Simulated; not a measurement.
Computed with DFT PBE, scalar-relativistic, plane waves, PAW. Settings: cutoff 420 eV, Γ-centred meshes spaced at most about 0.3 Å⁻¹, and about 0.25 Å⁻¹ or finer for metals (2π included), Gaussian smearing. Spin is collinear in cells that carry moments; the others ran without spin or lost their moments.

Temperature and zero-point effects are left out.

**Question.** Order these relaxed structures of LaSc3F2 by energy, lowest first, with the energy over the lowest of them.
1.
(no moments)
```
La Sc F
1.0
     3.85937    0.00000    0.00000
     0.00000    3.85937    0.00000
     0.00000    0.00000    8.66559
La Sc F
1 3 2
Direct
  0.50000 0.50000 0.78682
  0.00000 0.00000 0.13240
  0.00000 0.00000 0.52615
  0.50000 0.50000 0.37767
  0.00000 0.50000 0.02198
  0.50000 0.00000 0.02198
```

2.
(no moments)
```
La Sc F
1.0
     3.37202    0.00000    0.00000
    -1.68601    2.92025    0.00000
     0.00000    0.00000   11.74657
La Sc F
1 3 2
Direct
  0.00000 0.00000 0.00000
  0.66667 0.33333 0.28581
  0.33333 0.66667 0.71419
  0.00000 0.00000 0.50000
  0.33333 0.66667 0.15804
  0.66667 0.33333 0.84196
```

3.
(no moments)
```
La Sc F
1.0
     3.55978    2.05524    3.02155
    -3.55978    2.05524    3.02155
     0.00000   -4.11048    3.02155
La Sc F
1 3 2
Direct
  0.50000 0.50000 0.50000
  0.00000 0.00000 0.50000
  0.50000 0.00000 0.00000
  0.00000 0.50000 0.00000
  0.22695 0.22695 0.22695
  0.77305 0.77305 0.77305
```

**Answer.** 1 (0 meV/atom), 3 (11 meV/atom), 2 (106 meV/atom). Forms: cell 1 P4mm; cell 3 R-3m; cell 2 P-3m1. Counting F atoms around La and Sc (those within 1.25 times the shortest such distance or 1.15 times the sum of covalent radii; the shortest distance is added where it is long for a bond; a slash parts the counts of unlike sites): cell 1 has La 4, Sc 4/4 from 3.6 Å/8 from 4.7 Å; cell 3 has La 2, Sc 2; cell 2 has La 6, Sc 3/6 from 4.5 Å. All come from invented guesses.

For metals, differences of a few meV/atom aren't resolved. Another magnetic order may lie lower. Cells relaxed within their symmetry can be saddle points. Some candidate types were left out of the draw beforehand, so a known form may be missing.
